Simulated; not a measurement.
Input file:

```yaml
crystal:
  lattice:
    - [3.1522049234, 0.0, 0.0]
    - [-1.5761024617, 2.7298895416, 0.0]
    - [0.0, 0.0, 9.1564496429]
  atoms:
    - { symbol: Ta, position: [0.0, 0.0, 0.0] }
    - { symbol: "N", position: [0.0, 0.0, 0.25] }
    - { symbol: Ta, position: [0.3333333333, 0.6666666667, 0.3333333333] }
    - { symbol: "N", position: [0.3333333333, 0.6666666667, 0.5833333333] }
    - { symbol: Ta, position: [0.6666666667, 0.3333333333, 0.6666666667] }
    - { symbol: "N", position: [0.6666666667, 0.3333333333, 0.9166666667] }
basis:
  ecutwfc: 420
kpoints:
  mp_grid: { grid: [18, 18, 6] }
hamiltonian:
  xc: pbe
scf:
  occupations: { method: gaussian, width: 0.1 }
output:
  forces: true
  stress: true
  eigenvalues: true
  populations: true
relax:
  adjacent_minimum: "off"
  f_tol: 0.01
  max_steps: 45
  cell: { stress_tol: 0.05 }
```

Launched with
```bash
dft run input.yaml --threads 1 --pin off --max-ram 2560MiB --backend cpu --events-out ev --progress --plain --runs-dir out
```

The calculation used DFT PBE, scalar-relativistic, plane waves, PAW.

Part of what the program printed, abridged (iterations and final results):

```
SCF iter   1: F=—  HF=-30951.699532 eV  |F-HF|=—  |Δ(HF+E_count)|=         —  Δρ=1.19e-2  dr2=9.10e-2  ethr=1.77e-3  ⟨swp⟩=5.5  Hψ=27367  notcnv=0
SCF iter   2: F=—  HF=-30951.682804 eV  |F-HF|=—  |Δ(HF+E_count)|=   1.67e-2  Δρ=4.32e-3  dr2=6.13e-3  ethr=1.68e-4  ⟨swp⟩=2.0  Hψ=10639  notcnv=0  defer=29
SCF iter   3: F=—  HF=-30951.683159 eV  |F-HF|=—  |Δ(HF+E_count)|=   3.56e-4  Δρ=2.16e-3  dr2=1.78e-3  ethr=1.14e-5  ⟨swp⟩=1.1  Hψ=6515  notcnv=0  defer=29
SCF iter   4: F=—  HF=-30951.683401 eV  |F-HF|=—  |Δ(HF+E_count)|=   2.41e-4  Δρ=2.52e-4  dr2=4.85e-5  ethr=3.30e-6  ⟨swp⟩=2.9  Hψ=11239  notcnv=0  defer=29
SCF iter   5: F=—  HF=-30951.683424 eV  |F-HF|=—  |Δ(HF+E_count)|=   2.31e-5  Δρ=5.13e-5  dr2=1.80e-6  ethr=8.99e-8  ⟨swp⟩=2.0  Hψ=8978  notcnv=0  defer=29
SCF iter   6: F=—  HF=-30951.683425 eV  |F-HF|=—  |Δ(HF+E_count)|=   9.04e-7  Δρ=1.14e-5  dr2=1.21e-7  ethr=3.33e-9  ⟨swp⟩=2.0  Hψ=9024  notcnv=0  defer=29
SCF iter   7: F=-30951.683425 eV  HF=-30951.683425 eV  |F-HF|=1.16e-9  |Δ(HF+E_count)|=   4.41e-8  Δρ=3.54e-6  dr2=1.02e-8  ethr=1.85e-10  ⟨swp⟩=7.9  Hψ=25858  notcnv=0
SCF 1 converged in 7 iterations: F = -30951.683425 eV  dr2 = 1.02e-8
relax step   1: F+E_penalty+E_count = -30951.68342469 eV  Δ(F+E_penalty+E_count) = +0.000e0 eV  max|allowed force component| = 2.218e0 eV/Å  Δτ_max = 0.0000 Å  P = +13.878 GPa  Ω = 78.793 Å³  (7 SCF iters, dr2 threshold 1.00e-7 eV, accepted)
Crystal: 6 atoms, lattice volume = 80.846 Å³
Basis set: ecut = 420 eV, 1613 PW (Γ), exchange–correlation on 48×48×128 points (8 copies of the dense FFT grid, shifted against one another)
Initial density: handed on by an earlier stage of this run
Initial wavefunctions: those handed on with the density
SCF iter   1: F=—  HF=-30952.629145 eV  |F-HF|=—  |Δ(HF+E_count)|=         —  Δρ=1.36e-2  dr2=1.20e-1  ethr=2.21e-4  ⟨swp⟩=1.0  Hψ=41504  notcnv=0
SCF iter   2: F=—  HF=-30952.600637 eV  |F-HF|=—  |Δ(HF+E_count)|=   2.85e-2  Δρ=6.99e-3  dr2=3.56e-2  ethr=2.21e-4  ⟨swp⟩=1.1  Hψ=6683  notcnv=0
SCF iter   3: F=—  HF=-30952.588323 eV  |F-HF|=—  |Δ(HF+E_count)|=   1.23e-2  Δρ=1.13e-3  dr2=1.00e-3  ethr=6.60e-5  ⟨swp⟩=2.0  Hψ=9571  notcnv=0
SCF iter   4: F=—  HF=-30952.588222 eV  |F-HF|=—  |Δ(HF+E_count)|=   1.00e-4  Δρ=3.80e-4  dr2=9.17e-5  ethr=1.86e-6  ⟨swp⟩=2.1  Hψ=9586  notcnv=0
SCF iter   5: F=—  HF=-30952.588225 eV  |F-HF|=—  |Δ(HF+E_count)|=   2.53e-6  Δρ=7.29e-5  dr2=4.26e-6  ethr=1.70e-7  ⟨swp⟩=2.3  Hψ=9946  notcnv=0
SCF iter   6: F=-30952.588226 eV  HF=-30952.588226 eV  |F-HF|=2.89e-8  |Δ(HF+E_count)|=   7.71e-7  Δρ=1.32e-5  dr2=1.27e-7  ethr=1.11e-9  ⟨swp⟩=7.2  Hψ=29792  notcnv=0
SCF 2 converged in 6 iterations: F = -30952.588226 eV  dr2 = 1.27e-7
relax step   2: F+E_penalty+E_count = -30952.58822567 eV  Δ(F+E_penalty+E_count) = -9.048e-1 eV  max|allowed force component| = 8.739e-1 eV/Å  Δτ_max = 0.0132 Å  P = +0.337 GPa  Ω = 80.846 Å³  energy of the carried Pulay correction = -4.785e-3 eV  (6 SCF iters, dr2 threshold 6.00e-7 eV, accepted)
Crystal: 6 atoms, lattice volume = 79.031 Å³
Basis set: ecut = 420 eV, 1563 PW (Γ), exchange–correlation on 48×48×128 points (8 copies of the dense FFT grid, shifted against one another)
SCF iter   1: F=—  HF=-30952.774644 eV  |F-HF|=—  |Δ(HF+E_count)|=         —  Δρ=1.21e-2  dr2=8.44e-2  ethr=1.54e-4  ⟨swp⟩=1.0  Hψ=40812  notcnv=0
SCF iter   2: F=—  HF=-30952.753534 eV  |F-HF|=—  |Δ(HF+E_count)|=   2.11e-2  Δρ=6.23e-3  dr2=2.40e-2  ethr=1.54e-4  ⟨swp⟩=1.1  Hψ=6927  notcnv=0
SCF iter   3: F=—  HF=-30952.744998 eV  |F-HF|=—  |Δ(HF+E_count)|=   8.54e-3  Δρ=8.51e-4  dr2=4.97e-4  ethr=4.44e-5  ⟨swp⟩=2.0  Hψ=9488  notcnv=0
SCF iter   4: F=—  HF=-30952.744999 eV  |F-HF|=—  |Δ(HF+E_count)|=   1.01e-6  Δρ=3.20e-4  dr2=5.99e-5  ethr=9.20e-7  ⟨swp⟩=2.1  Hψ=9254  notcnv=0
SCF iter   5: F=—  HF=-30952.745019 eV  |F-HF|=—  |Δ(HF+E_count)|=   2.01e-5  Δρ=7.07e-5  dr2=4.69e-6  ethr=1.11e-7  ⟨swp⟩=2.6  Hψ=9406  notcnv=0
SCF iter   6: F=-30952.745022 eV  HF=-30952.745022 eV  |F-HF|=9.79e-10  |Δ(HF+E_count)|=   2.07e-6  Δρ=1.44e-5  dr2=1.70e-7  ethr=1.11e-9  ⟨swp⟩=7.3  Hψ=28678  notcnv=0
SCF 3 converged in 6 iterations: F = -30952.745022 eV  dr2 = 1.70e-7
relax step   3: F+E_penalty+E_count = -30952.74502154 eV  Δ(F+E_penalty+E_count) = -1.568e-1 eV  max|allowed force component| = 1.481e-1 eV/Å  Δτ_max = 0.0140 Å  P = +5.128 GPa  Ω = 79.031 Å³  energy of the carried Pulay correction = -5.615e-4 eV  (6 SCF iters, dr2 threshold 6.00e-7 eV, accepted)
Crystal: 6 atoms, lattice volume = 80.506 Å³
Basis set: ecut = 420 eV, 1589 PW (Γ), exchange–correlation on 48×48×128 points (8 copies of the dense FFT grid, shifted against one another)
SCF iter   1: F=—  HF=-30952.778193 eV  |F-HF|=—  |Δ(HF+E_count)|=         —  Δρ=4.70e-3  dr2=1.57e-2  ethr=2.80e-5  ⟨swp⟩=1.5  Hψ=37372  notcnv=0
SCF iter   2: F=—  HF=-30952.775107 eV  |F-HF|=—  |Δ(HF+E_count)|=   3.09e-3  Δρ=2.16e-3  dr2=3.46e-3  ethr=2.80e-5  ⟨swp⟩=2.1  Hψ=7942  notcnv=0
SCF iter   3: F=—  HF=-30952.774313 eV  |F-HF|=—  |Δ(HF+E_count)|=   7.94e-4  Δρ=5.19e-4  dr2=2.62e-4  ethr=6.40e-6  ⟨swp⟩=2.2  Hψ=9360  notcnv=0
SCF iter   4: F=—  HF=-30952.774270 eV  |F-HF|=—  |Δ(HF+E_count)|=   4.25e-5  Δρ=1.21e-4  dr2=1.36e-5  ethr=4.85e-7  ⟨swp⟩=2.6  Hψ=10249  notcnv=0
SCF iter   5: F=-30952.774274 eV  HF=-30952.774274 eV  |F-HF|=2.62e-7  |Δ(HF+E_count)|=   3.64e-6  Δρ=2.42e-5  dr2=5.09e-7  ethr=2.52e-8  ⟨swp⟩=2.2  Hψ=9482  notcnv=0
SCF iter   6: F=-30952.774274 eV  HF=-30952.774274 eV  |F-HF|=2.31e-9  |Δ(HF+E_count)|=   3.23e-7  Δρ=5.09e-6  dr2=2.54e-8  ethr=9.42e-10  ⟨swp⟩=3.2  Hψ=25092  notcnv=0
SCF 4 converged in 6 iterations: F = -30952.774274 eV  dr2 = 2.54e-8
relax step   4: F+E_penalty+E_count = -30952.77427416 eV  Δ(F+E_penalty+E_count) = -2.925e-2 eV  max|allowed force component| = 3.473e-2 eV/Å  Δτ_max = 0.0155 Å  P = -0.011 GPa  Ω = 80.506 Å³  energy of the carried Pulay correction = -4.000e-3 eV  (6 SCF iters, dr2 threshold 6.00e-7 eV, accepted)
Crystal: 6 atoms, lattice volume = 80.497 Å³
SCF iter   1: F=—  HF=-30952.774555 eV  |F-HF|=—  |Δ(HF+E_count)|=         —  Δρ=4.08e-4  dr2=8.79e-5  ethr=1.20e-7  ⟨swp⟩=2.4  Hψ=34086  notcnv=0
SCF iter   2: F=—  HF=-30952.774523 eV  |F-HF|=—  |Δ(HF+E_count)|=   3.16e-5  Δρ=2.16e-4  dr2=2.63e-5  ethr=1.20e-7  ⟨swp⟩=2.5  Hψ=9248  notcnv=0
SCF iter   3: F=-30952.774514 eV  HF=-30952.774514 eV  |F-HF|=1.03e-8  |Δ(HF+E_count)|=   9.09e-6  Δρ=2.62e-5  dr2=3.48e-7  ethr=4.86e-8  ⟨swp⟩=2.0  Hψ=9310  notcnv=0
SCF iter   4: F=-30952.774514 eV  HF=-30952.774514 eV  |F-HF|=6.48e-9  |Δ(HF+E_count)|=   5.03e-8  Δρ=6.84e-6  dr2=3.62e-8  ethr=6.44e-10  ⟨swp⟩=2.6  Hψ=10722  notcnv=0
SCF iter   5: F=-30952.774514 eV  HF=-30952.774514 eV  |F-HF|=1.13e-10  |Δ(HF+E_count)|=  8.26e-10  Δρ=1.84e-6  dr2=3.21e-9  ethr=6.70e-11  ⟨swp⟩=2.0  Hψ=8727  notcnv=0
SCF iter   6: F=-30952.774514 eV  HF=-30952.774514 eV  |F-HF|=2.18e-11  |Δ(HF+E_count)|=  1.60e-10  Δρ=3.13e-7  dr2=5.75e-11  ethr=5.95e-12  ⟨swp⟩=1.0  Hψ=17167  notcnv=0
SCF 5 converged in 6 iterations: F = -30952.774514 eV  dr2 = 5.75e-11
relax step   5: F+E_penalty+E_count = -30952.77451432 eV  Δ(F+E_penalty+E_count) = -2.402e-4 eV  max|allowed force component| = 3.184e-3 eV/Å  Δτ_max = 0.0012 Å  P = +0.030 GPa  Ω = 80.497 Å³  energy of the carried Pulay correction = -3.979e-3 eV  (6 SCF iters, dr2 threshold 3.97e-7 eV, accepted)
Basis set: ecut = 420 eV, 1589 PW (Γ), exchange–correlation on 48×48×120 points (8 copies of the dense FFT grid, shifted against one another)
Initial wavefunctions: pseudopotential atomic-orbital guess (no wavefunctions were taken with the density)
SCF iter   1: F=—  HF=-30952.792311 eV  |F-HF|=—  |Δ(HF+E_count)|=         —  Δρ=6.64e-4  dr2=3.52e-5  ethr=8.63e-8  ⟨swp⟩=3.2  Hψ=43584  notcnv=0
SCF iter   2: F=—  HF=-30952.792743 eV  |F-HF|=—  |Δ(HF+E_count)|=   4.32e-4  Δρ=3.43e-4  dr2=7.71e-6  ethr=6.51e-8  ⟨swp⟩=2.0  Hψ=9000  notcnv=0
SCF iter   3: F=—  HF=-30952.792871 eV  |F-HF|=—  |Δ(HF+E_count)|=   1.29e-4  Δρ=3.87e-5  dr2=1.56e-7  ethr=1.43e-8  ⟨swp⟩=2.0  Hψ=9643  notcnv=0
SCF iter   4: F=—  HF=-30952.792876 eV  |F-HF|=—  |Δ(HF+E_count)|=   4.76e-6  Δρ=2.70e-6  dr2=1.92e-9  ethr=2.90e-10  ⟨swp⟩=2.0  Hψ=9678  notcnv=0
SCF iter   5: F=—  HF=-30952.792876 eV  |F-HF|=—  |Δ(HF+E_count)|=   6.82e-9  Δρ=3.81e-7  dr2=1.29e-10  ethr=3.56e-12  ⟨swp⟩=2.4  Hψ=10255  notcnv=0
SCF iter   6: F=-30952.792876 eV  HF=-30952.792876 eV  |F-HF|=7.28e-12  |Δ(HF+E_count)|=  2.91e-11  Δρ=1.05e-7  dr2=1.01e-11  ethr=1.00e-12  ⟨swp⟩=4.1  Hψ=21613  notcnv=0
SCF 6 converged in 6 iterations: F = -30952.792876 eV  dr2 = 1.01e-11
Crystal: 6 atoms, lattice volume = 80.799 Å³
Basis set: ecut = 420 eV, 1599 PW (Γ), exchange–correlation on 48×48×120 points (8 copies of the dense FFT grid, shifted against one another)
SCF iter   1: F=—  HF=-30952.794195 eV  |F-HF|=—  |Δ(HF+E_count)|=         —  Δρ=3.89e-3  dr2=6.55e-3  ethr=1.16e-5  ⟨swp⟩=2.2  Hψ=38111  notcnv=0
SCF iter   2: F=—  HF=-30952.793412 eV  |F-HF|=—  |Δ(HF+E_count)|=   7.83e-4  Δρ=2.22e-3  dr2=2.47e-3  ethr=1.16e-5  ⟨swp⟩=1.0  Hψ=6666  notcnv=0
SCF iter   3: F=—  HF=-30952.792977 eV  |F-HF|=—  |Δ(HF+E_count)|=   4.35e-4  Δρ=3.16e-4  dr2=9.94e-5  ethr=4.58e-6  ⟨swp⟩=2.9  Hψ=11671  notcnv=0
SCF iter   4: F=—  HF=-30952.793049 eV  |F-HF|=—  |Δ(HF+E_count)|=   7.15e-5  Δρ=1.03e-4  dr2=7.71e-6  ethr=1.84e-7  ⟨swp⟩=2.1  Hψ=9745  notcnv=0
SCF iter   5: F=-30952.793049 eV  HF=-30952.793049 eV  |F-HF|=1.32e-7  |Δ(HF+E_count)|=   4.05e-8  Δρ=2.22e-5  dr2=3.08e-7  ethr=1.43e-8  ⟨swp⟩=2.0  Hψ=8967  notcnv=0
SCF iter   6: F=-30952.793049 eV  HF=-30952.793049 eV  |F-HF|=1.09e-8  |Δ(HF+E_count)|=   1.93e-7  Δρ=5.34e-6  dr2=1.59e-8  ethr=5.71e-10  ⟨swp⟩=2.8  Hψ=26294  notcnv=0
SCF 7 converged in 6 iterations: F = -30952.793049 eV  dr2 = 1.59e-8
relax step   7: F+E_penalty+E_count = -30952.79304874 eV  Δ(F+E_penalty+E_count) = -1.726e-4 eV  max|allowed force component| = 3.616e-2 eV/Å  Δτ_max = 0.0241 Å  P = -0.351 GPa  Ω = 80.799 Å³  energy of the carried Pulay correction = -6.831e-4 eV  (6 SCF iters, dr2 threshold 6.00e-7 eV, accepted)
Crystal: 6 atoms, lattice volume = 80.635 Å³
Basis set: ecut = 420 eV, 1577 PW (Γ), exchange–correlation on 48×48×120 points (8 copies of the dense FFT grid, shifted against one another)
SCF iter   1: F=—  HF=-30952.794728 eV  |F-HF|=—  |Δ(HF+E_count)|=         —  Δρ=2.51e-3  dr2=2.70e-3  ethr=5.08e-6  ⟨swp⟩=2.2  Hψ=40128  notcnv=0
SCF iter   2: F=—  HF=-30952.794398 eV  |F-HF|=—  |Δ(HF+E_count)|=   3.30e-4  Δρ=1.44e-3  dr2=1.03e-3  ethr=5.00e-6  ⟨swp⟩=1.0  Hψ=6666  notcnv=0
SCF iter   3: F=—  HF=-30952.794221 eV  |F-HF|=—  |Δ(HF+E_count)|=   1.77e-4  Δρ=2.03e-4  dr2=4.01e-5  ethr=1.90e-6  ⟨swp⟩=2.8  Hψ=11572  notcnv=0
SCF iter   4: F=—  HF=-30952.794280 eV  |F-HF|=—  |Δ(HF+E_count)|=   5.92e-5  Δρ=4.90e-5  dr2=1.81e-6  ethr=7.42e-8  ⟨swp⟩=2.1  Hψ=9818  notcnv=0
SCF iter   5: F=-30952.794280 eV  HF=-30952.794280 eV  |F-HF|=5.32e-8  |Δ(HF+E_count)|=   1.12e-7  Δρ=1.25e-5  dr2=9.12e-8  ethr=3.36e-9  ⟨swp⟩=2.0  Hψ=9564  notcnv=0
SCF iter   6: F=-30952.794280 eV  HF=-30952.794280 eV  |F-HF|=3.85e-9  |Δ(HF+E_count)|=   6.89e-8  Δρ=2.78e-6  dr2=4.53e-9  ethr=1.69e-10  ⟨swp⟩=2.3  Hψ=22967  notcnv=0
SCF 8 converged in 6 iterations: F = -30952.794280 eV  dr2 = 4.53e-9
relax step   8: F+E_penalty+E_count = -30952.79428027 eV  Δ(F+E_penalty+E_count) = -1.232e-3 eV  max|allowed force component| = 1.178e-2 eV/Å  Δτ_max = 0.0156 Å  P = +0.023 GPa  Ω = 80.635 Å³  energy of the carried Pulay correction = -3.106e-4 eV  (6 SCF iters, dr2 threshold 6.00e-7 eV, accepted)
Crystal: 6 atoms, lattice volume = 80.655 Å³
SCF iter   1: F=—  HF=-30952.794410 eV  |F-HF|=—  |Δ(HF+E_count)|=         —  Δρ=9.46e-4  dr2=3.86e-4  ethr=7.93e-7  ⟨swp⟩=3.0  Hψ=36357  notcnv=0
SCF iter   2: F=—  HF=-30952.794363 eV  |F-HF|=—  |Δ(HF+E_count)|=   4.65e-5  Δρ=5.39e-4  dr2=1.44e-4  ethr=7.15e-7  ⟨swp⟩=1.0  Hψ=6666  notcnv=0
SCF iter   3: F=—  HF=-30952.794337 eV  |F-HF|=—  |Δ(HF+E_count)|=   2.67e-5  Δρ=7.62e-5  dr2=5.97e-6  ethr=2.67e-7  ⟨swp⟩=2.7  Hψ=11587  notcnv=0
SCF iter   4: F=—  HF=-30952.794405 eV  |F-HF|=—  |Δ(HF+E_count)|=   6.78e-5  Δρ=2.48e-5  dr2=3.56e-7  ethr=1.11e-8  ⟨swp⟩=2.9  Hψ=11992  notcnv=0
SCF iter   5: F=—  HF=-30952.794405 eV  |F-HF|=—  |Δ(HF+E_count)|=   8.11e-9  Δρ=5.15e-6  dr2=1.71e-8  ethr=6.60e-10  ⟨swp⟩=2.0  Hψ=9638  notcnv=0
SCF iter   6: F=-30952.794405 eV  HF=-30952.794405 eV  |F-HF|=3.71e-10  |Δ(HF+E_count)|=   5.17e-9  Δρ=1.42e-6  dr2=1.30e-9  ethr=1.61e-11  ⟨swp⟩=4.6  Hψ=23940  notcnv=0
SCF 9 converged in 6 iterations: F = -30952.794405 eV  dr2 = 1.30e-9
relax step   9: F+E_penalty+E_count = -30952.79440454 eV  Δ(F+E_penalty+E_count) = -1.243e-4 eV  max|allowed force component| = 5.231e-3 eV/Å  Δτ_max = 0.0059 Å  P = +0.022 GPa  Ω = 80.655 Å³  energy of the carried Pulay correction = -3.499e-4 eV  (6 SCF iters, dr2 threshold 8.67e-9 eV, accepted)
SCF iter   1: F=—  HF=-30952.794781 eV  |F-HF|=—  |Δ(HF+E_count)|=         —  Δρ=1.59e-4  dr2=6.33e-7  ethr=6.13e-8  ⟨swp⟩=3.4  Hψ=44007  notcnv=0
SCF iter   2: F=—  HF=-30952.794927 eV  |F-HF|=—  |Δ(HF+E_count)|=   1.45e-4  Δρ=8.10e-5  dr2=1.71e-7  ethr=1.17e-9  ⟨swp⟩=2.0  Hψ=11463  notcnv=0
SCF iter   3: F=—  HF=-30952.794954 eV  |F-HF|=—  |Δ(HF+E_count)|=   2.70e-5  Δρ=3.30e-6  dr2=4.51e-9  ethr=3.16e-10  ⟨swp⟩=2.0  Hψ=9378  notcnv=0
SCF iter   4: F=—  HF=-30952.794954 eV  |F-HF|=—  |Δ(HF+E_count)|=  9.64e-10  Δρ=1.47e-6  dr2=6.87e-10  ethr=8.35e-12  ⟨swp⟩=2.2  Hψ=8629  notcnv=0
SCF iter   5: F=-30952.794954 eV  HF=-30952.794954 eV  |F-HF|=8.73e-11  |Δ(HF+E_count)|=  8.40e-10  Δρ=3.53e-7  dr2=4.48e-11  ethr=1.27e-12  ⟨swp⟩=2.1  Hψ=8612  notcnv=0
SCF iter   6: F=-30952.794954 eV  HF=-30952.794954 eV  |F-HF|=1.09e-11  |Δ(HF+E_count)|=  1.09e-10  Δρ=8.74e-8  dr2=3.14e-12  ethr=1.00e-12  ⟨swp⟩=3.0  Hψ=22729  notcnv=0
SCF 10 converged in 6 iterations: F = -30952.794954 eV  dr2 = 3.14e-12
Crystal: 6 atoms, lattice volume = 80.663 Å³
SCF iter   1: F=—  HF=-30952.794870 eV  |F-HF|=—  |Δ(HF+E_count)|=         —  Δρ=5.09e-5  dr2=1.54e-6  ethr=1.73e-9  ⟨swp⟩=3.0  Hψ=35828  notcnv=0
SCF iter   2: F=—  HF=-30952.794940 eV  |F-HF|=—  |Δ(HF+E_count)|=   7.01e-5  Δρ=2.74e-5  dr2=4.65e-7  ethr=1.73e-9  ⟨swp⟩=2.0  Hψ=11333  notcnv=0
SCF iter   3: F=—  HF=-30952.794940 eV  |F-HF|=—  |Δ(HF+E_count)|=   1.71e-7  Δρ=4.16e-6  dr2=8.92e-9  ethr=8.61e-10  ⟨swp⟩=2.0  Hψ=9511  notcnv=0
SCF iter   4: F=-30952.794940 eV  HF=-30952.794940 eV  |F-HF|=6.91e-11  |Δ(HF+E_count)|=  5.09e-11  Δρ=1.76e-6  dr2=1.27e-9  ethr=1.65e-11  ⟨swp⟩=2.5  Hψ=10398  notcnv=0
SCF iter   5: F=-30952.794940 eV  HF=-30952.794940 eV  |F-HF|=3.64e-12  |Δ(HF+E_count)|=  1.75e-10  Δρ=2.91e-7  dr2=5.58e-11  ethr=2.34e-12  ⟨swp⟩=2.8  Hψ=9857  notcnv=0
SCF iter   6: F=-30952.794940 eV  HF=-30952.794940 eV  |F-HF|=0.00e0  |Δ(HF+E_count)|=  2.91e-11  Δρ=9.16e-8  dr2=7.90e-12  ethr=1.00e-12  ⟨swp⟩=1.8  Hψ=14518  notcnv=0
SCF 11 converged in 6 iterations: F = -30952.794940 eV  dr2 = 7.90e-12
relax step  11: F+E_penalty+E_count = -30952.79493972 eV  Δ(F+E_penalty+E_count) = +1.403e-5 eV  max|allowed force component| = 3.797e-6 eV/Å  Δτ_max = 0.0001 Å  P = +0.002 GPa  Ω = 80.663 Å³  energy of the carried Pulay correction = -1.981e-5 eV  (6 SCF iters, dr2 threshold 7.49e-9 eV, accepted)
SCF iter   1: F=—  HF=-30952.794885 eV  |F-HF|=—  |Δ(HF+E_count)|=         —  Δρ=5.54e-6  dr2=9.95e-9  ethr=6.14e-8  ⟨swp⟩=3.4  Hψ=44028  notcnv=0
SCF iter   2: F=—  HF=-30952.794955 eV  |F-HF|=—  |Δ(HF+E_count)|=   6.96e-5  Δρ=2.60e-6  dr2=3.23e-9  ethr=1.84e-11  ⟨swp⟩=3.0  Hψ=16317  notcnv=0
SCF iter   3: F=—  HF=-30952.794955 eV  |F-HF|=—  |Δ(HF+E_count)|=  1.86e-10  Δρ=1.69e-6  dr2=1.16e-9  ethr=5.99e-12  ⟨swp⟩=1.0  Hψ=6666  notcnv=0
SCF iter   4: F=—  HF=-30952.794955 eV  |F-HF|=—  |Δ(HF+E_count)|=  1.82e-11  Δρ=7.29e-7  dr2=1.97e-10  ethr=2.14e-12  ⟨swp⟩=2.6  Hψ=9143  notcnv=0
SCF iter   5: F=-30952.794955 eV  HF=-30952.794955 eV  |F-HF|=1.82e-11  |Δ(HF+E_count)|=  1.82e-11  Δρ=1.96e-7  dr2=1.03e-11  ethr=1.00e-12  ⟨swp⟩=1.0  Hψ=6675  notcnv=0
SCF iter   6: F=-30952.794955 eV  HF=-30952.794955 eV  |F-HF|=7.28e-12  |Δ(HF+E_count)|=  3.64e-12  Δρ=1.18e-7  dr2=5.57e-12  ethr=1.00e-12  ⟨swp⟩=3.0  Hψ=21781  notcnv=0
SCF 12 converged in 6 iterations: F = -30952.794955 eV  dr2 = 5.57e-12
SCF converged after 6 iterations
Free energy (F): -30952.794955 eV
Harris-Foulkes:  -30952.794955 eV  (|F-HF|=7.28e-12)
Internal energy: -30952.773755 eV  (E = F + TS)
E sigma→0 (E₀):  -30952.784355 eV
Entropy (-TS):   -0.021200 eV (-3.533 meV/atom)
Fermi energy:    16.453206 eV
--- Per-component energies (eV) ---
  E_band       = -392.489090
  E_kinetic    = 1490.451194
  E_local      = -2579.152229  (includes V_loc(G=0)·N_el)
  E_nonlocal   = 180.537453
  E_hartree    = 876.398047
  E_xc         = -834.492892
  E_vxc        = -839.745526  (∫ρ·V_xc dr)
  E_paw        = -25572.419863  (= ΣΔE_a)
  E_vpaw       = -397.376825  (= ΣTr[D̂ρ^β])
  E_aug_tail   = 0.000735  (compensation charges beyond the density's cutoff)
  E_ewald      = -4514.096199
  E_smearing   = -0.021200  (= −TS)
--- Forces (eV/Å), atoms counted from 1 ---
  atom   1  Ta     0.00000000     0.00000000    -0.00000825
  atom   2  N      0.00000000     0.00000000     0.00000748
  atom   3  Ta     0.00000000     0.00000000    -0.00000825
  atom   4  N      0.00000000     0.00000000     0.00000748
  atom   5  Ta     0.00000000     0.00000000    -0.00000825
  atom   6  N      0.00000000     0.00000000     0.00000748
--- Stress (GPa, compression-positive) ---
        0.002774       0.000000       0.000000
        0.000000       0.002774       0.000000
        0.000000       0.000000       0.001185
  P = ⅓ Tr σ = 0.0022 GPa (0.022 kbar)
--- Band table (eV; the first three rows and the last of 202) ---
  k-point 0: bands = ["-52.7373", "-52.7238", "-52.7238", "-19.4998", "-19.4998", "-19.1843", "-19.1742", "-19.1742", "-19.1742", "-19.1742", "-19.1343", "-19.1343", "-1.0511", "-0.1214", "-0.1214", "8.9796", "8.9796", "9.3382", "9.6152", "9.6152", "10.1945", "10.1945", "10.1945", "10.1945", "15.2891", "16.8308", "16.8308", "16.8308", "16.8308", "16.9331", "16.9331", "17.4248", "17.4248"]
  k-point 1: bands = ["-52.7367", "-52.7267", "-52.7214", "-19.5537", "-19.4329", "-19.1974", "-19.1812", "-19.1812", "-19.1656", "-19.1656", "-19.1359", "-19.1359", "-1.0114", "-0.3102", "0.0248", "8.8934", "9.1291", "9.2829", "9.6417", "9.6417", "10.0871", "10.0871", "10.2712", "10.2712", "15.4456", "16.6617", "16.6617", "16.8889", "16.8889", "17.1007", "17.1007", "17.1007", "17.4386"]
  k-point 2: bands = ["-52.7352", "-52.7298", "-52.7198", "-19.5886", "-19.3607", "-19.2350", "-19.1858", "-19.1858", "-19.1563", "-19.1563", "-19.1405", "-19.1405", "-0.8976", "-0.5208", "0.1160", "8.9018", "9.1473", "9.2736", "9.7171", "9.7171", "9.9594", "9.9594", "10.3159", "10.3159", "15.8731", "16.6139", "16.6139", "16.7500", "16.7813", "16.7813", "17.0571", "17.3880", "17.3880"]
  k-point 201: bands = ["-52.7114", "-52.7114", "-52.7114", "-19.5007", "-19.5007", "-19.5007", "-19.3636", "-19.3636", "-19.3636", "-19.2867", "-19.2867", "-19.2867", "0.4003", "0.4003", "0.4003", "9.5217", "9.5217", "9.5217", "9.8498", "9.8498", "9.8498", "11.2683", "11.2683", "11.2683", "14.5385", "14.5385", "14.5385", "16.7015", "16.7015", "16.7015", "17.9321", "17.9321", "17.9321"]
--- Relaxed structure (9 steps of the walk, 9 accepted, 3 SCFs on fresh bases) ---
  F+E_penalty+E_count = -30952.79495462 eV   max|allowed force component| = 7.861e-6 eV/Å   (the final SCF, on the basis selected at the relaxed cell)
  cell:  # Å, volume = 80.6631 Å³
    - [3.33283038, 0.0, 0.0]
    - [-1.66641519, 2.88631577, 0.0]
    - [0.0, 0.0, 8.38528988]
  atoms:
    - { symbol: Ta, position: [0.0, 0.0, 0.00321708] }
    - { symbol: N, position: [0.0, 0.0, 0.24678291] }
    - { symbol: Ta, position: [0.33333333, 0.66666666, 0.33655041] }
    - { symbol: N, position: [0.33333333, 0.66666666, 0.58011624] }
    - { symbol: Ta, position: [0.66666666, 0.33333333, 0.66988375] }
    - { symbol: N, position: [0.66666666, 0.33333333, 0.91344958] }
--- Löwdin populations: 6 sites ---
  site symbol q [e]
     0     Ta     12.1832
     1      N      5.7014
     2     Ta     12.1832
     3      N      5.7014
     4     Ta     12.1832
     5      N      5.7014
  spilling = 0.006410 (of n_electrons = 54.000000)
```

The relaxation met its thresholds.

Time: 6.1 min on 1 thread of Intel(R) Xeon(R) Platinum 8488C (Sapphire Rapids), with other jobs on the host, peak memory 0.71 GiB.

Spin–orbit coupling is left out, which can shift energies with elements as heavy as these.